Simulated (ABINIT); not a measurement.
# GaF (F-43m) in ABINIT: further runs

The runs below take GaF through effective masses, dielectric tensor, optical spectrum by the Bethe-Salpeter equation, with PBE.

All numbers are computed with ABINIT 10.8.3 (patched build); they aren't measurements. Logs are shortened: lines on timing, memory, paths and dates and some standing lists are left out, and cuts for length are marked. The log counts tension as positive stress, the text compression.

### Step 1. Starting point

The structure is cubic, space group F-43m (No. 216). The conventional cell has a = 5.154 Å, b = 5.154 Å, c = 5.154 Å, α = 90.00°, β = 90.00°, γ = 90.00°. Ga (site symmetry -43m) is surrounded by 4 F at 2.23 Å. F (site symmetry -43m) is surrounded by 4 Ga at 2.23 Å.

The cell was built by a generator and needn't be a form met in nature.

### Step 2. Effective masses, PBE (volume scaled by 0.92)

run.abi

```
# Datasets
ndtset 3

# Pseudopotentials
pp_dirpath "./"
pseudos "Ga_ONCV_PBE-1.2.upf, F_ONCV_PBE-1.2.upf"

# Structure
acell 3*1.0 Angstrom
rprim
     0.0000000000     2.5063227739     2.5063227739
     2.5063227739     0.0000000000     2.5063227739
     2.5063227739     2.5063227739     0.0000000000
ntypat 2
znucl 31 9
natom 2
typat 1 2
chkprim 0
chksymtnons 0
tolsym 1.0e-6
xred
            1/4            1/4            1/4
            0.0            0.0            0.0

# Plane-wave basis
ecut 1687.105947 eV

# Exchange and correlation
ixc 11

# Bands and occupations
occopt 1

# SCF cycle
nstep 80
diemac 6.0

# Output
iomode 3
prteig 0
prtebands 0

# Dataset 1: ground state
kptopt1 1
ngkpt1 6 6 6
nshiftk1 1
shiftk1 0.0 0.0 0.0
nband1 10
tolvrs1 1.0e-14
prtden1 1
prtwf1 0

# Datasets 2 and 3: the band edges
kptopt2 0
nkpt2 1
kpt2
  -0.4285714300 0.4285714300 0.0
istwfk2 1*1
nband2 16
getden2 1
kptopt3 0
nkpt3 1
kpt3
  -0.4285714300 0.4285714300 0.0
istwfk3 1*1
nband3 16
getden3 1

# Dataset 2: bands at fixed density
iscf2 -2
nbdbuf2 2
tolwfr2 1.0e-20
nstep2 200

# Dataset 3: effective masses
iscf3 -3
getwfk3 2
rfelfd3 2
rfdir3 1 1 1
nqpt3 1
qpt3 0.0 0.0 0.0
tolwfr3 1.0e-20
nbdbuf3 2
nstep3 200
efmas3 1
efmas_bands3 10 11
efmas_calc_dirs3 1
efmas_n_dirs3 5
efmas_dirs3
  1 0 0
  0 1 0
  0 0 1
  1 1 0
  1 1 1
efmas_ntheta3 60
prtwf3 0
prtden3 0
prtpot3 0
```

Potentials or basis: SG15 NC PBE v1.2.

Launch:

```
$ abinit run.abi > log 2>&1
```

run.abo:

```text
.Version 10.8.3 of ABINIT
 DATASET    1 : space group F-4 3 m (#216); Bravais cF (face-center cubic)
================================================================================
 Values of the parameters that define the memory need for DATASET  1.
     intxc =       0    ionmov =       0      iscf =       7    lmnmax =       6
     lnmax =       6     mgfft =      48  mpssoang =       3    mqgrid =    3001
     natom =       2  nloc_mem =       1    nspden =       1   nspinor =       1
    nsppol =       1      nsym =      24    n1xccc =       0    ntypat =       2
    occopt =       1   xclevel =       2
       mpw =        4972          nfft =      110592          nkpt =          16
================================================================================
================================================================================

 DATASET    2 : space group F-4 3 m (#216); Bravais cF (face-center cubic)
================================================================================
 Values of the parameters that define the memory need for DATASET  2.
     intxc =       0    ionmov =       0      iscf =      -2    lmnmax =       6
     lnmax =       6     mgfft =      48  mpssoang =       3    mqgrid =    3001
     natom =       2  nloc_mem =       1    nspden =       1   nspinor =       1
    nsppol =       1      nsym =      24    n1xccc =       0    ntypat =       2
    occopt =       1   xclevel =       2
       mpw =        4956          nfft =      110592          nkpt =           1
================================================================================
================================================================================

 DATASET    3 : space group F-4 3 m (#216); Bravais cF (face-center cubic)
================================================================================
 Values of the parameters that define the memory need for DATASET  3 (RF).
     intxc =       0      iscf =      -3    lmnmax =      18     lnmax =       6
     mgfft =      48  mpssoang =       3    mqgrid =    3001     natom =       2
  nloc_mem =       1    nspden =       1   nspinor =       1    nsppol =       1
      nsym =      24    n1xccc =       0    ntypat =       2    occopt =       1
   xclevel =       2
      nfft =      110592          nkpt =           1
================================================================================
================================================================================

--------------------------------------------------------------------------------
------------- Echo of variables that govern the present computation ------------
--------------------------------------------------------------------------------
 -outvars: echo values of preprocessed input variables --------
            acell      1.8897261259E+00  1.8897261259E+00  1.8897261259E+00 Bohr
              amu      6.97230000E+01  1.89984032E+01
          chkprim           0
      chksymtnons           0
           diemac      6.00000000E+00
             ecut      6.20000000E+01 Hartree
           getden1          0
           getden2          1
           getden3          1
           getwfk1          0
           getwfk2          0
           getwfk3          2
             iscf1          7
             iscf2         -2
             iscf3         -3
              ixc          11
           jdtset        1    2    3
           kptopt1          1
           kptopt2          0
           kptopt3          0
         kptrlatt        6    0    0      0    6    0      0    0    6
          kptrlen1     4.01885295E+01
          kptrlen2     3.00000000E+01
          kptrlen3     3.00000000E+01
            natom           2
            nband1         10
            nband2         16
            nband3         16
           nbdbuf1          0
           nbdbuf2          2
           nbdbuf3          2
           ndtset           3
            ngfft          48      48      48
             nkpt1         16
             nkpt2          1
             nkpt3          1
             nqpt1          0
             nqpt2          0
             nqpt3          1
            nstep1         80
[... 321 lines left out ...]
 kpt#   1, nband= 16, wtk=  1.00000, kpt= -0.4286  0.4286  0.0000 (reduced coord)
  -0.78345   -0.40922   -0.40727   -0.40689   -0.40567   -0.40378   -0.17467   -0.12877
  -0.11972    0.13867    0.16369    0.31724    0.37141    0.41358    0.61351    0.79052

================================================================================
== DATASET  3 ==================================================================

--- !DatasetInfo
iteration_state: {dtset: 3, }
dimensions: {natom: 2, nkpt: 1, mband: 16, nsppol: 1, nspinor: 1, nspden: 1, mpw: 4956, }
cutoff_energies: {ecut:  62.0, pawecutdg:  -1.0, }
electrons: {nelect:   2.00000000E+01, charge:   0.00000000E+00, occopt:   1.00000000E+00, tsmear:   1.00000000E-02, }
meta: {optdriver: 1, rfelfd: 2, }
...

 mkfilename : getwfk/=0, take file _WFK from output of DATASET   2.

 mkfilename : getden/=0, take file _DEN from output of DATASET   1.

 Exchange-correlation functional for the present dataset will be:
  GGA: Perdew-Burke-Ernzerhof functional - ixc=11
  J.P.Perdew, K.Burke, M.Ernzerhof, PRL 77, 3865 (1996)

 Real(R)+Recip(G) space primitive vectors, cartesian coordinates (Bohr,Bohr^-1):
 R(1)=  0.0000000  4.7362636  4.7362636  G(1)= -0.1055684  0.1055684  0.1055684
 R(2)=  4.7362636  0.0000000  4.7362636  G(2)=  0.1055684 -0.1055684  0.1055684
 R(3)=  4.7362636  4.7362636  0.0000000  G(3)=  0.1055684  0.1055684 -0.1055684
 Unit cell volume ucvol=  2.1248956E+02 bohr^3
 Angles (23,13,12)=  6.00000000E+01  6.00000000E+01  6.00000000E+01 degrees
 setup1 : take into account q-point for computing boxcut.

 getcut: wavevector=  0.0000  0.0000  0.0000  ngfft=  48  48  48
         ecut(hartree)=     62.000   => boxcut(ratio)=   2.02176

--- Pseudopotential description ------------------------------------------------
- pspini: atom type   1  psp file is ./Ga_ONCV_PBE-1.2.upf
  31.00000  13.00000  150105                  znucl, zion, pspdat
12 -101130 2 -1 602                           pspcod,pspxc,lmax,lloc,mmax
     nproj     2     2     2

- pspini: atom type   2  psp file is ./F_ONCV_PBE-1.2.upf
   9.00000   7.00000  150105                  znucl, zion, pspdat
12 -101130 1 -1 602                           pspcod,pspxc,lmax,lloc,mmax
     nproj     2     2     0

--------------------------------------------------------------------------------

 ==>  initialize data related to q vector <==

 The list of irreducible perturbations for this q vector is:
    1)    idir= 1    ipert=   3
    2)    idir= 2    ipert=   3
    3)    idir= 3    ipert=   3

================================================================================
[... 139 lines left out ...]
 2DEtotal=   -0.6237992245E+02 Ha. Also 2DEtotal=   -0.169744416376E+04 eV
    (  non-var. 2DEtotal :   -6.2379922449E+01 Ha)

 CALCULATION OF EFFECTIVE MASSES
 NOTE : Additional infos (eff. mass eigenvalues, eigenvectors and, if degenerate, average mass) are available in stdout.

--- !WARNING
message: |

    Band(s)    10,
    are not band extrema, but saddle points;
    the transport equivalent formalism breaks down in these conditions.
    The associated tensor(s) will therefore not be printed.
...

 K-point (-0.429, 0.429, 0.000) | band =    10
 Effective mass tensor:
     *** SADDLE POINT: TRANSPORT EQV. EFF. MASS NOT DEFINED (see WARNING above) ***
 Angular average effective mass 1/(<1/m>)=  -0.3417327653
 Angular average effective mass for Frohlich model (<m**0.5>)**2=  -1.2675669353
 Effective masses along directions: (cart. coord. / red. coord. -> eff. mass)
    1:   1.000000  0.000000  0.000000 /   0.000000  0.707107  0.707107 ->  -8.2172340529
    2:   0.000000  1.000000  0.000000 /   0.707107  0.000000  0.707107 ->  -8.2172186350
    3:   0.000000  0.000000  1.000000 /   0.707107  0.707107  0.000000 ->  -0.1171591484
    4:   0.707107  0.707107  0.000000 /   0.408248  0.408248  0.816497 ->   5.7260181998
    5:   0.577350  0.577350  0.577350 /   0.577350  0.577350  0.577350 ->  -0.3664741905

 K-point (-0.429, 0.429, 0.000) | band =    11
 Effective mass tensor:
              0.8104230873             -0.1156720255              0.0000000001
             -0.1156720255              0.8104230884              0.0000000001
              0.0000000001              0.0000000001              0.1194636542
 Effective mass tensor eigenvalues:
              0.1194636542              0.6947510624              0.9260951133
 Angular average effective mass 1/(<1/m>)=   0.2754842701
 Angular average effective mass for Frohlich model (<m**0.5>)**2=   0.3610907517
 Effective masses along directions: (cart. coord. / red. coord. -> eff. mass)
    1:   1.000000  0.000000  0.000000 /   0.000000  0.707107  0.707107 ->   0.7939131708
    2:   0.000000  1.000000  0.000000 /   0.707107  0.000000  0.707107 ->   0.7939131719
    3:   0.000000  0.000000  1.000000 /   0.707107  0.707107  0.000000 ->   0.1194636542
    4:   0.707107  0.707107  0.000000 /   0.408248  0.408248  0.816497 ->   0.6947510624
    5:   0.577350  0.577350  0.577350 /   0.577350  0.577350  0.577350 ->   0.2666790941

 END OF EFFECTIVE MASSES SECTION

================================================================================

 ---- first-order wavefunction calculations are completed ----

 Total localisation tensor (bohr^2) in cartesian coordinates
  WARNING : still subject to testing - especially symmetries.
      direction              matrix element
   alpha     beta       real part   imaginary part
     1        1       9.1098855363   -0.0000000000
     1        2       4.5349704087   -0.0000000000
     1        3       4.5749151276    0.0000000000
     2        1       4.5349704087   -0.0000000000
     2        2       9.1098855368   -0.0000000000
     2        3       4.5749151281    0.0000000000
     3        1       4.5749151276    0.0000000000
     3        2       4.5749151281    0.0000000000
     3        3       9.1498302557    0.0000000000

 respfn : d/dk was computed, but no 2DTE, so no DDB output.

== END DATASET(S) ==============================================================
================================================================================

 -outvars: echo values of variables after computation  --------
            acell      1.8897261259E+00  1.8897261259E+00  1.8897261259E+00 Bohr
           etotal1    -8.9530075920E+01
           etotal3    -6.2379922449E+01
            fcart1    -6.9399017836E-32  6.9399017836E-32  6.9399017836E-32
                       6.9399017836E-32 -6.9399017836E-32 -6.9399017836E-32
            rprim      0.0000000000E+00  2.5063227739E+00  2.5063227739E+00
                       2.5063227739E+00  0.0000000000E+00  2.5063227739E+00
                       2.5063227739E+00  2.5063227739E+00  0.0000000000E+00
           strten1    -7.3876776739E-04 -7.3876776739E-04 -7.3876776739E-04
                       0.0000000000E+00  0.0000000000E+00  0.0000000000E+00
           xangst      1.2531613870E+00  1.2531613870E+00  1.2531613870E+00
                       0.0000000000E+00  0.0000000000E+00  0.0000000000E+00
             xred      2.5000000000E-01  2.5000000000E-01  2.5000000000E-01
                       0.0000000000E+00  0.0000000000E+00  0.0000000000E+00
 Calculation completed.
```

Wall time 80 s (1 thread of Intel Xeon Platinum 8488C (Sapphire Rapids), shared host); peak memory 0.2 GiB.

Results:

```yaml
Free_energy: -2436.2375 eV
Pressure: 21.7 GPa
```

Effective masses (electron masses):
| k point | band | state | eigenvalues of the tensor | along 100, 010, 001, 110, 111 |
| --- | --- | --- | --- | --- |
| (-0.43, 0.43, 0.00) | 10 | filled | - | -8.217, -8.217, -0.117, 5.726, -0.366 |
| (-0.43, 0.43, 0.00) | 11 | empty | 0.119, 0.695, 0.926 | 0.794, 0.794, 0.119, 0.695, 0.267 |

Caveat: the k mesh is coarse (spacing up to 0.36 Å⁻¹), so the values aren't converged; the masses are taken at a mesh point that needn't be the band's extremum.

(Continued in part 2 of 2.)
